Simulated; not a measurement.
Cu Kα1 powder pattern (kinematic, no thermal factors).
2θ (°) (relative intensity): 12.55 (100), 25.25 (4), 28.12 (31), 29.08 (6), 32.63 (53), 35.09 (11), 38.27 (2), 41.01 (20), 44.38 (19), 49.17 (16), 50.96 (16), 51.74 (3), 51.84 (3), 55.70 (10), 56.07 (3), 57.61 (4), 58.15 (1), 60.27 (8), 61.84 (2), 63.97 (3), 65.90 (5), 66.24 (2), 68.38 (5), 68.62 (2), 74.24 (7), 77.45 (4), 78.15 (2), 79.08 (3), 81.39 (7), 82.77 (2), 86.44 (5), 86.75 (6), 88.72 (5)

The pattern is computed from a structure relaxed with DFT PBE, scalar-relativistic, plane waves, PAW. No spin polarisation. Its elements are S, Sn.

Q: Give the structure.

A: SnS2.
Space group R-3m:H (No. 166). a = 3.703 Å, b = 3.703 Å, c = 21.148 Å, α = 90.00°, β = 90.00°, γ = 120.00°
```csv
atom,site,symmetry,x,y,z
Sn,3a,-3m,0.0000,0.0000,0.0000
S,6c,3m,0.3333,0.6667,0.9301
```

A pattern alone doesn't exclude other cells with like lines; this is the one computed.

The structure comes from a generated guess; another structure or a mixture of phases may lie lower. No dispersion correction is applied, so the spacing between layers, chains or molecules is poorly fixed.

Wall-clock times with 3 atoms in the input, where recorded: PBE single point, 48 s; PBE cell relaxation, 52 s. They ran on one thread of Intel Xeon Platinum 8375C (Ice Lake). Each time covers all that its run computed. The hosts were shared, so the times are rough. The program was a development build.
